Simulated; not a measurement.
# What a trial cell of K2Ti relaxes into

Method: DFT PBE, scalar-relativistic, plane waves, PAW. Cutoff 420 eV, Γ-centred k mesh, Gaussian smearing, no spin polarisation in the final step.

The start puts K2Ti on the sites of a reported ThCu2 cell (P6/mmm, No. 191), with Ti in place of Th, K in place of Cu, at a guessed volume.

```
CELL_PARAMETERS angstrom
4.99557 0.00000 0.00000
-2.49779 4.32629 0.00000
0.00000 0.00000 3.94387
ATOMIC_POSITIONS crystal
K 0.33333 0.66667 0.50000
K 0.66667 0.33333 0.50000
Ti 0.00000 0.00000 0.00000
```

Cell and atoms relax at zero pressure; the relaxation can't lower the symmetry of the start. After a coarse first stage the cell is made exact in the group found at 0.06 Å.

The zero of energy is the elements' standard structures at the same level; no fitted shifts are applied.

Which crystal results?

It keeps P6/mmm (No. 191), but not the shape of the type it started on. Conventional cell: a = 6.486 Å, c = 3.205 Å. K has 2 K at 3.21 Å, 3 K at 3.74 Å and 6 Ti at 4.07 Å; Ti has 2 Ti at 3.21 Å and 12 K at 4.07 Å.

```cif
data_structure
_symmetry_space_group_name_H-M 'P6/mmm'
_symmetry_Int_Tables_number 191
_cell_length_a 6.4864
_cell_length_b 6.4864
_cell_length_c 3.2051
_cell_angle_alpha 90.000
_cell_angle_beta 90.000
_cell_angle_gamma 120.000
_cell_volume 116.78
loop_
_atom_site_label
_atom_site_type_symbol
_atom_site_symmetry_multiplicity
_atom_site_Wyckoff_symbol
_atom_site_fract_x
_atom_site_fract_y
_atom_site_fract_z
_atom_site_occupancy
K1 K 2 d 0.33333 0.66667 0.50000 1
Ti1 Ti 1 a 0.00000 0.00000 0.00000 1
```

What are its volume, energy, density and gap?

The volume per atom is 38.93 Å³. The density is 1.79 g/cm³, the energy over the elements is 1.15 eV/atom and the gap on the 12×12×14 mesh is 0 eV (a metal).

The final run used a 12×12×14 mesh on its 3-atom cell and 0.10 eV smearing. For metals, differences of a few meV/atom aren't resolved. Symmetry constrained the relaxation, so the result can be a saddle point.

Cost: 4 runs of about 2.7 core-minutes in all, on AMD EPYC 7R43 (Zen 3) (shared hosts).